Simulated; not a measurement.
## Trial structures of Si3B5: starts and ends

Computed with DFT PBE, scalar-relativistic, plane waves, PAW. All cells share a 420 eV cutoff and Γ-centred k meshes spaced about 0.3 Å⁻¹ or finer (0.25 for metals, 2π included). No spin polarisation in the final relaxations.

Each guess was relaxed in cell and atoms at zero pressure, within the symmetry of its start. These are static total energies at zero pressure. Coordination counts B atoms around Si (those within 1.25 times the shortest such distance or 1.15 times the sum of covalent radii, 1.27 where that leaves under three; a plus sign parts nearer from farther groups; the shortest distance is added where it exceeds 1.18 times the sum of covalent radii; a slash parts the counts of unlike sites).

```tsv
guess	made from	start group	V start (Å³/atom)	end group	V end (Å³/atom)	coordination at the end	gap on mesh (eV)	E over the lowest end (meV/atom)
1	a cell proposed by chemical analogy	P-43m	10.0	P-43m	11.6	Si 4	0	10
2	Ce3Pd5 type	P-62m	10.9	?	?	?	?	?
3	a cell proposed by chemical analogy	P-4m2	10.0	P-4m2	11.5	Si 2/12+2 from 3.7 Å	0	75
4	random cell	P4mm	10.5	P4mm	10.2	Si 4	0	128
5	a cell proposed by chemical analogy	R3m	10.0	R3m	10.7	Si 3/3+3 from 3.3 Å	0	0
```

Guess 2 as it starts:

Space group P-62m (No. 189). a = 5.661 Å, b = 5.661 Å, c = 3.145 Å, α = 90.00°, β = 90.00°, γ = 120.00°
```csv
atom,site,symmetry,x,y,z
Si,3g,m2m,0.6453,0.0000,0.5000
B,3f,m2m,0.2293,0.0000,0.0000
B,2c,-6..,0.3333,0.6667,0.0000
```

Problem. Fill in the missing row: what does this guess relax into, and where does it rank?

Solution. It ends in space group P-62m (No. 189), with a = 5.177 Å, c = 3.068 Å, 8.9 Å³/atom and no gap. It lies 84 meV/atom over the lowest end, above guess 3 and below guess 4. Counting B atoms around Si, this end has Si 10 and the lowest (guess 5) has Si 3/3+3 from 3.3 Å. This end holds B–B nets (shortest 1.73 Å); the lowest (guess 5) holds Si–Si pairs (shortest 2.37 Å) and B–B nets (shortest 1.67 Å).

```yaml
crystal:
  lattice:
    - [5.17651, 0.00000, 0.00000]
    - [-2.58826, 4.48299, 0.00000]
    - [0.00000, 0.00000, 3.06844]
  atoms:
    - { symbol: Si, position: [0.71491, 0.00000, 0.50000] }
    - { symbol: Si, position: [0.00000, 0.71491, 0.50000] }
    - { symbol: Si, position: [0.28509, 0.28509, 0.50000] }
    - { symbol: B, position: [0.33007, 0.00000, 0.00000] }
    - { symbol: B, position: [0.00000, 0.33007, 0.00000] }
    - { symbol: B, position: [0.66993, 0.66993, 0.00000] }
    - { symbol: B, position: [0.33333, 0.66667, 0.00000] }
    - { symbol: B, position: [0.66667, 0.33333, 0.00000] }
```

Formation energies are uncorrected and refer to the elements' standard structures at the same level.

Problem. Is the lowest end bound against the elements?

Solution. No: its formation energy is +0.49 eV/atom. It can't be a ground state, since the elements alone are lower.

For metals, differences of a few meV/atom aren't resolved. A magnetic state wasn't ruled out in cells without spin, among them R3m, P-43m, P-4m2, P-62m, P4mm. With atoms moved at random, P-4m2 (by 275 meV/atom) fell into a lower structure; P-43m came back. Without a clear test, and held by symmetry: R3m, P-62m and P4mm. A lower structure may well exist outside this small set. Some candidate types were left out of the draw beforehand, so a known form may be missing.

The lowest listed end already leans towards separation into the elements: its Si–Si pairs, at 2.37 Å, are close to the bond length in diamond-type silicon, the boron forms its own nets, and some Si has no B neighbour within bonding distance. This suggests that Si–B contacts repay too little of the homonuclear bonding given up, in line with the positive formation energy. Close packing doesn't make up for it: the Ce3Pd5-type end is the densest, yet lies 84 meV/atom up, probably because ten B neighbours suit silicon's directional sp³ bonding poorly. Coordination alone doesn't set the order, however, since fourfold Si occurs both near the bottom and at the top.

The 275 meV/atom drop from P-4m2 leads well below R3m, so the ranking describes symmetry-constrained structures rather than the low-energy landscape. Even that drop is too small to reach the elements. Known silicon borides are built on boron icosahedra, which cells this small can't hold, so the result doesn't speak against boron-rich compounds.

Timing: 10 of the runs behind this (inputs of 8 atoms; 1 unconverged or failed) lasted 3.5 to 74 s of wall time each (median 14 s), on one thread of AMD EPYC 9R45 (Zen 5). Launch command: `dft run input.yaml --threads 1 --pin off --max-ram 2560MiB --backend cpu --events-out ev --progress --plain --runs-dir out`. The hosts were shared, so the times are rough. The program was a development build.
